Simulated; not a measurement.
Write the native input for the program that does the following.

| Item | Value |
| --- | --- |
| Task | relaxation of cell and atoms |
| Functional | RPBE |
| Dispersion | D4 |
| Potentials or basis | built-in PAW |
| Cutoff | 420 eV (not typed: the program's choice for these potentials) |
| k mesh | 8 × 8 × 5 |
| Occupations | fermi-dirac, width 0.05 eV |
| Spin | no spin polarisation |

The system is HgS.

```xyz
2
Lattice="3.6462 0.0000 0.0000 -1.8231 3.1577 0.0000 0.0000 0.0000 5.8650" Properties=species:S:1:pos:R:3 pbc="T T T"
Hg    0.0000    2.1051    0.0000
S     1.8231    1.0526    2.9325
```

The cell was built by a generator and needn't be a form met in nature.

The input as run:

input.yaml

```yaml
crystal:
  lattice:
    - [3.64616565, 0.0, 0.0]
    - [-1.82308283, 3.15767208, 0.0]
    - [0.0, 0.0, 5.86498322]
  atoms:
    - { symbol: Hg, position: [0.33333333, 0.66666667, 0.0] }
    - { symbol: S, position: [0.66666667, 0.33333333, 0.5] }
hamiltonian:
  xc: rpbe
  pseudopotentials: { kind: paw }
  dispersion: d4
kpoints:
  mp_grid: { grid: [8, 8, 5] }
scf:
  occupations: { method: fermi_dirac, width: 0.05 }
output:
  forces: true
  stress: true
  eigenvalues: true
relax:
  f_tol: 0.01
  max_steps: 40
  cell: { stress_tol: 0.05 }
```

Potentials or basis: built-in PAW.

Launch:

```bash
$ dft run input.yaml --threads 2 --pin off --max-ram 5632MiB --backend cpu --events-out ev --progress --plain --runs-dir out
```

It gave:

```yaml
Relaxed_volume: 21.12 Å³/atom
Relaxed_cell: a = 3.734 Å, b = 3.734 Å, c = 3.500 Å, α = 90.00°, β = 90.00°, γ = 120.00°
Space_group_after_relaxing_to_0.05_Å: P-6m2 (No. 187)
Energy_gained_by_relaxing: 1079.3 meV/atom
Ionic_steps: 14
Pressure_after_relaxing: 0.0 GPa
Band_gap_on_the_k_mesh: none (metal or under the smearing width)
```

Caveat: the volume moved by over 15 %; the plane-wave basis is chosen anew once the cell has moved, so the energies of steps on either side of that aren't comparable; the PAW data sets come from PBE, with cores solved anew for the run's functional, which leaves a small shift of forces and pressure.

Wall time 12 s on 2 threads of Intel(R) Xeon(R) 6975P-C (Granite Rapids), on a shared host, peak memory 0.39 GiB.
